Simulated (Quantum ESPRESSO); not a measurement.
## SiC in Quantum ESPRESSO: convergence with density cutoff

The system is SiC.

```
CELL_PARAMETERS angstrom
0.00000 2.41751 2.41751
2.41751 0.00000 2.41751
2.41751 2.41751 0.00000
ATOMIC_POSITIONS crystal
Si 0.00000 0.00000 0.00000
C 0.50000 0.50000 0.50000
```

The cell was built by a generator and needn't be a form met in nature.

| Item | Value |
| --- | --- |
| Program | Quantum ESPRESSO 7.5 |
| Task | single point |
| Functional | PBEsol |
| Potentials or basis | GBRV 1.5 PBEsol |
| Cutoff | 612 eV |
| Density cutoff | 2449 eV |
| k mesh | 10 × 10 × 10 |
| Occupations | gaussian, width 0.05 eV |
| Spin | no spin polarisation |

These are the settings of the first run; the series varies density cutoff, with any setting tied to it.

Hardware: 1 thread of Arm Neoverse V2, with other jobs on the host.

| density cutoff | energy less the tightest run, at zero smearing (meV/atom) | SCF cycles | CPU time (s) | peak memory (GiB) |
| --- | --- | --- | --- | --- |
| 180 Ry | 0.00 | 10 | 7.5 | 0.05 |
| 225 Ry | -0.02 | 10 | 7.7 | 0.07 |
| 270 Ry | -0.02 | 10 | 8.3 | 0.09 |
| 315 Ry | -0.03 | 10 | 8.8 | 0.1 |
| 360 Ry | 0.00 | 10 | 9.2 | 0.12 |
| 450 Ry | 0.00 | 10 | 10 | 0.15 |
| 540 Ry | 0.00 | 10 | 11 | 0.19 |
| 720 Ry | 0.00 | 10 | 15 | 0.25 |

Against the tightest run, the energy stays within 1 meV/atom from 180 Ry on. The tightest run that finished is the yardstick and may itself not be fully converged.
